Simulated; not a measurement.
An input:

```yaml
crystal:
  lattice:
    - [0.0, 2.2099191412, 2.2099191412]
    - [2.2099191412, 0.0, 2.2099191412]
    - [2.2099191412, 2.2099191412, 0.0]
  atoms:
    - { symbol: Cd, position: [0.0, 0.0, 0.0] }
hamiltonian:
  xc: pbe
  pseudopotentials:
    kind: paw
    paw:
      Cd: "pseudopotentials/Cd.paw"
basis:
  ecutwfc: 420
  fft_grid_basis: typed
kpoints:
  mp_grid: { grid: [12, 12, 12], shift: [0, 0, 0] }
magnetization:
  spin_polarized: false
scf:
  occupations: { method: fermi_dirac, width: 0.1 }
relax:
  max_steps: 60
  f_tol: 0.01
  cell: {}
```

and its output:

```
Engine: dft, x86_64-unknown-linux-gnu
Pseudopotentials: kind: paw
Pseudopotential: Cd, paw, valence charge 20, recommended cutoff 420 eV (normal) 
Functional definition: PBE
  parameter kappa = 0.804
  parameter beta = 0.06672455060314922
  exchange = pbe_x(kappa = kappa, mu = beta*pi^2/3)
  correlation = pbe_c(beta = beta)
Crystal: 1 atoms, lattice volume = 21.585 Å³
Basis set: ecut = 420 eV, 411 PW (Γ), exchange–correlation on 48×48×48 points (8 copies of the dense FFT grid, shifted against one another)
Bands: 14, of which v1, the nominal top of the filled ones, is band 10 counted from 1 (9 counted from 0)
Symmetry: 48 space group operations
Space group: Fm-3m (ITA 225), of the structure as read, at distance tolerance 2.8e-5 Å
k-points: 72 of 1728
Non-local potential: Cd, projectors of the file, l = 0: 3, l = 1: 2, l = 2: 2, l = 3: 1
PAW form: soft (Blöchl's): semilocal exchange-correlation on the pseudo side does not see the compensation charge
PAW one-centre angular grid: Cd, 590 points (default); XC on 64 Gauss nodes
Initial density: superposition of atomic densities (neutral atoms: chi_scale 0, normalization atom), corrected by the library's trained network
Initial wavefunctions: pseudopotential atomic-orbital guess
Functional: x = pbe(κ = 0.804, μ = 0.2195149727645171), c = pbe(β = 0.06672455060314922)
SCF iter   1: F=—  HF=-8254.435279 eV  |F-HF|=—  |Δ(HF+E_count)|=         —  Δρ=5.01e-4  dr2=2.79e-5  ethr=1.77e-3  ⟨swp⟩=5.0  Hψ=5095  notcnv=0
SCF iter   2: F=—  HF=-8254.435436 eV  |F-HF|=—  |Δ(HF+E_count)|=   1.57e-4  Δρ=3.16e-4  dr2=1.13e-5  ethr=1.39e-7  ⟨swp⟩=2.3  Hψ=2362  notcnv=0
iter 3 did not close the SCF: its close was put off for the readings that it lacked (scf_convergence_deferred on its scf_iter line)
SCF iter   3: F=-8254.435453 eV  HF=-8254.435453 eV  |F-HF|=6.97e-8  |Δ(HF+E_count)|=   1.71e-5  Δρ=2.49e-5  dr2=8.29e-8  ethr=5.65e-8  ⟨swp⟩=2.0  Hψ=1426  notcnv=0
iter 4 did not close the SCF: its close was put off for the readings that it lacked (scf_convergence_deferred on its scf_iter line)
SCF iter   4: F=-8254.435453 eV  HF=-8254.435453 eV  |F-HF|=1.49e-8  |Δ(HF+E_count)|=   8.97e-8  Δρ=1.03e-5  dr2=1.86e-8  ethr=4.15e-10  ⟨swp⟩=2.0  Hψ=1661  notcnv=0
iter 5 did not close the SCF: its close was put off for the readings that it lacked (scf_convergence_deferred on its scf_iter line)
SCF iter   5: F=-8254.435453 eV  HF=-8254.435453 eV  |F-HF|=4.42e-9  |Δ(HF+E_count)|=   2.20e-9  Δρ=5.78e-6  dr2=5.21e-9  ethr=9.30e-11  ⟨swp⟩=2.0  Hψ=1659  notcnv=0
SCF iter   6: F=-8254.435453 eV  HF=-8254.435453 eV  |F-HF|=6.64e-10  |Δ(HF+E_count)|=   1.43e-9  Δρ=2.28e-6  dr2=7.70e-10  ethr=2.60e-11  ⟨swp⟩=1.2  Hψ=2770  notcnv=0
...
SCF iter   4: F=-8254.445850 eV  HF=-8254.445850 eV  |F-HF|=1.13e-10  |Δ(HF+E_count)|=  1.87e-10  Δρ=2.71e-6  dr2=1.13e-9  ethr=5.55e-11  ⟨swp⟩=3.1  Hψ=2756  notcnv=0
SCF 3 converged in 4 iterations: F = -8254.445850 eV  dr2 = 1.13e-9
relax step   3: F+E_penalty+E_count = -8254.44585034 eV  Δ(F+E_penalty+E_count) = +4.210e-6 eV  max|allowed force component| = 0.000e0 eV/Å  Δτ_max = 0.0000 Å  P = +0.009 GPa  Ω = 22.893 Å³  energy of the carried Pulay correction = -4.936e-4 eV  (4 SCF iters, dr2 threshold 1.11e-8 eV, accepted)
Initial wavefunctions: pseudopotential atomic-orbital guess (no wavefunctions were taken with the density)
iter 1 solved again at ethr=5.91e-9 eV; its pass at ethr=3.10e-3 eV (dr2=1.18e-6 eV) is discarded
SCF iter   1: F=—  HF=-8254.446290 eV  |F-HF|=—  |Δ(HF+E_count)|=         —  Δρ=1.53e-4  dr2=9.45e-7  ethr=5.91e-9  ⟨swp⟩=3.1  Hψ=7974  notcnv=0
SCF iter   2: F=—  HF=-8254.446290 eV  |F-HF|=—  |Δ(HF+E_count)|=   1.96e-8  Δρ=6.62e-5  dr2=2.43e-7  ethr=4.73e-9  ⟨swp⟩=2.0  Hψ=1591  notcnv=0
SCF iter   3: F=—  HF=-8254.446291 eV  |F-HF|=—  |Δ(HF+E_count)|=   1.10e-7  Δρ=2.43e-5  dr2=4.57e-8  ethr=1.22e-9  ⟨swp⟩=2.0  Hψ=1425  notcnv=0
SCF iter   4: F=—  HF=-8254.446291 eV  |F-HF|=—  |Δ(HF+E_count)|=  8.00e-11  Δρ=3.61e-6  dr2=7.31e-10  ethr=2.29e-10  ⟨swp⟩=2.0  Hψ=1588  notcnv=0
SCF iter   5: F=-8254.446291 eV  HF=-8254.446291 eV  |F-HF|=0.00e0  |Δ(HF+E_count)|=   1.20e-9  Δρ=6.54e-8  dr2=3.29e-13  ethr=1.00e-12  ⟨swp⟩=3.2  Hψ=4193  notcnv=0
SCF 4 converged in 5 iterations: F = -8254.446291 eV  dr2 = 3.29e-13
relax step   4: F+E_penalty+E_count = -8254.44629058 eV  Δ(F+E_penalty+E_count) = -4.402e-4 eV  max|allowed force component| = 0.000e0 eV/Å  Δτ_max = 0.0000 Å  P = -0.006 GPa  Ω = 22.893 Å³  stress off target by 6.40e-3 GPa  SCF on the basis re-selected at this cell (its energy is not comparable with the rows above)  (5 SCF iters)
basis re-selected at this cell: Δ(F+E_penalty+E_count) = -4.402e-4 eV, ΔP = -0.016 GPa vs the last step (what re-selecting the basis moved, of the pressure what is left beyond the Pulay correction that the steps carried, after the strain that the cell walked since its last selection, with what the two solves' SCF thresholds leave and, on support functions, any second-order correction that the steps lacked; it is no measure of the basis error at this ecutwfc). This SCF's stress stands 6.40e-3 GPa from its target on what of the cell is left free (relax.cell.stress_tol is 5.00e-2 GPa) and its largest allowed force component is 0.00e0 eV/Å (relax.f_tol is 1.00e-2 eV/Å): within both
SCF converged after 5 iterations
Free energy (F): -8254.446291 eV
Harris-Foulkes:  -8254.446291 eV  (|F-HF|=0.00e0)
Internal energy: -8254.431537 eV  (E = F + TS)
E sigma→0 (E₀):  -8254.438914 eV
Entropy (-TS):   -0.014753 eV (-14.753 meV/atom)
Fermi energy:    13.500419 eV
--- Per-component energies (eV) ---
  E_band       = -412.698234
  E_kinetic    = 504.643859
  E_local      = -3016.249589  (includes V_loc(G=0)·N_el)
  E_nonlocal   = 32.136148
  E_hartree    = 1413.665935
  E_xc         = -176.954090
  E_vxc        = -221.925294  (∫ρ·V_xc dr)
  E_paw        = -4082.224121  (= ΣΔE_a)
  E_vpaw       = -538.635254  (= ΣTr[D̂ρ^β])
  E_aug_tail   = 0.000014  (compensation charges beyond the density's cutoff)
  E_ewald      = -2929.449694
  E_smearing   = -0.014753  (= −TS)
  E_closure    = -0.000000  (closes the sum)
  Σ components = -8254.446291   (vs F -8254.446291, Δ=0.00e0)
--- Forces (eV/Å), atoms counted from 1 ---
  atom   1  Cd    -0.00000000    -0.00000000    -0.00000000
  max |Σ_I F_I| component: 6.57e-32 eV/Å
--- Stress (GPa, compression-positive) ---
       -0.006401       0.000000       0.000000
        0.000000      -0.006401       0.000000
        0.000000       0.000000      -0.006401
  P = ⅓ Tr σ = -0.0064 GPa (-0.064 kbar)
--- Relaxed structure (3 steps of the walk, 3 accepted, 1 SCFs on fresh bases) ---
  F+E_penalty+E_count = -8254.44629058 eV   max|allowed force component| = 0.000e0 eV/Å   (the final SCF, on the basis selected at the relaxed cell)
  cell:  # Å, volume = 22.8932 Å³
    - [7.133520846053825e-34, 2.2536788591758743, 2.2536788591758743]
    - [2.2536788591758743, 1.2738430082238982e-35, 2.2536788591758743]
    - [2.2536788591758743, 2.2536788591758743, 6.369215041119487e-35]
  atoms:
    - { symbol: Cd, position: [0.0, 0.0, 0.0] }
```

Run time: the PBE relaxation behind this took 10 s of wall time on one thread (processor not recorded). The program was a development build.
